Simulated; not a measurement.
Trial structure of Al3BSb4, not yet relaxed:

```yaml
crystal:
  lattice:
    - [3.95485, 0.00000, 0.00000]
    - [0.00000, 3.95485, 0.00000]
    - [0.00000, 0.00000, 11.18602]
  atoms:
    - { symbol: Al, position: [0.50000, 0.50000, 0.25000] }
    - { symbol: Al, position: [0.00000, 0.00000, 0.50000] }
    - { symbol: Al, position: [0.50000, 0.50000, 0.75000] }
    - { symbol: B, position: [0.00000, 0.00000, 0.00000] }
    - { symbol: Sb, position: [0.50000, 0.00000, 0.87500] }
    - { symbol: Sb, position: [0.00000, 0.50000, 0.12500] }
    - { symbol: Sb, position: [0.50000, 0.00000, 0.37500] }
    - { symbol: Sb, position: [0.00000, 0.50000, 0.62500] }
```

Method: DFT PBE, scalar-relativistic, plane waves, PAW. Plane waves to 420 eV, a k mesh through Γ of 4×4×2 on the computed 8-atom cell and Gaussian smearing (0.10 eV); no spin polarisation.

Energies over the elements count from the elements' standard structures at the same level, with no fitted energy shifts.

**Question.** How far from equilibrium is it?

**Answer.** The pressure is 21.4 GPa (the mean over three directions, positive in compression), the largest force is 3.66 eV/Å, and the energy is +0.51 eV/atom against the elements. The shortest distance is 2.42 Å.

**Question.** Is it a good guess?

**Answer.** A rough one: relaxing gains about 0.43 eV/atom in 12 ionic steps and ends at +0.087 eV/atom on the finer mesh. The symmetry stays P-4m2 (No. 115). The volume per atom grows by 23.6 %, from 21.9 to 27.0 Å³. The shortest distance goes from 2.42 Å (Al–Sb and B–Sb) to 2.44 Å (B–Sb). Conventional cell: a = 4.209 Å, c = 12.208 Å. Al on a site of symmetry 2mm is surrounded by 4 Sb at 2.65–2.66 Å; around B lie 4 Sb at 2.44 Å; Sb on its first site is surrounded by 2 B at 2.44 Å and 2 Al at 2.66 Å; 2 more sites not described.

The last run used an 8×8×4 mesh (in the run's order of axes) for its 8-atom cell and Gaussian smearing of 0.01 eV. These runs have no spin–orbit coupling, which can matter for Sb. The relaxation can't lower the symmetry of the start, and the grade says only how near the guess is to its own end. A later test with randomly moved atoms came back to the same energy, though modes that don't fit the test's cell weren't probed. Another cell of Al3BSb4 relaxed alike, in I-42m, lies 51 meV/atom lower, so this cell isn't the stable form at this level.

Wall time of the runs with 8 atoms in the input, where recorded: PBE single point, 5.3 s; PBE cell relaxation (3 runs), 44 s to 2.4 min each. They ran on one thread of Intel Xeon Platinum 8488C (Sapphire Rapids). Launch command: `dft run input.yaml --threads 1 --pin off --max-ram 2560MiB --backend cpu --events-out ev --progress --plain --runs-dir out`. This isn't a like-for-like benchmark. The hosts were shared, and the program was a development build.
